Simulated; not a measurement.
Computed with an electronic-structure code, DFT PBE, scalar-relativistic, plane waves, PAW. All cells share a 420 eV cutoff and Γ-centred k meshes spaced about 0.3 Å⁻¹ or finer (0.25 for metals, 2π included). No spin polarisation.

All energies are static (0 K, no zero-point motion).

Two forms of LiZr4N were relaxed alike.

A. Space group P-3m1 (No. 164), trigonal, a = 3.199 Å, c = 13.423 Å. Li is surrounded by 6 Li at 3.20 Å and 6 Zr at 3.30 Å; Zr on its first site is surrounded by 3 N at 2.27 Å and 12 Zr at 3.20–3.24 Å; around Zr on its second site lie 9 Zr at 3.20–3.24 Å and 3 Li at 3.30 Å; N is surrounded by 6 Zr at 2.27 Å.

B. Space group I4/m (No. 87), tetragonal, a = 7.677 Å, c = 3.799 Å. Around Li lie 2 N at 1.90 Å and 8 Zr at 2.91 Å; Zr has 1 N at 2.20 Å, 2 Li at 2.91 Å, 8 Zr at 3.11–3.26 Å, 1 Li at 3.66 Å and 3 Zr at 3.66–3.80 Å; N has 2 Li at 1.90 Å and 4 Zr at 2.20 Å.

Question: Which would you expect to be lower, and how large is the difference?

Answer: A is lower, by 81 meV/atom. A has space group P-3m1 (No. 164), 19.8 Å³/atom and no gap on its mesh; B has space group I4/m (No. 87), 18.7 Å³/atom and no gap. The lower one is the more open, so pressure narrows the difference. Both come from trial cells of a structure search.

Trial moments fell under 0.15 μB along the way in P-3m1 and I4/m; another start might hold them. With atoms moved at random, A came back. B had no clear such test and can be a saddle point.

Wall time of the runs, where recorded: PBE single point (2 runs, 6 atoms), 45 to 79 s each on one thread; PBE cell relaxation (2 runs, 6 atoms), 3.1 to 6.1 min each on one thread; PBE phonon run, 40 min on 3 threads. They ran on AMD EPYC (Zen 3). Each time covers all that its run computed. The hosts were shared, and the program was a development build.
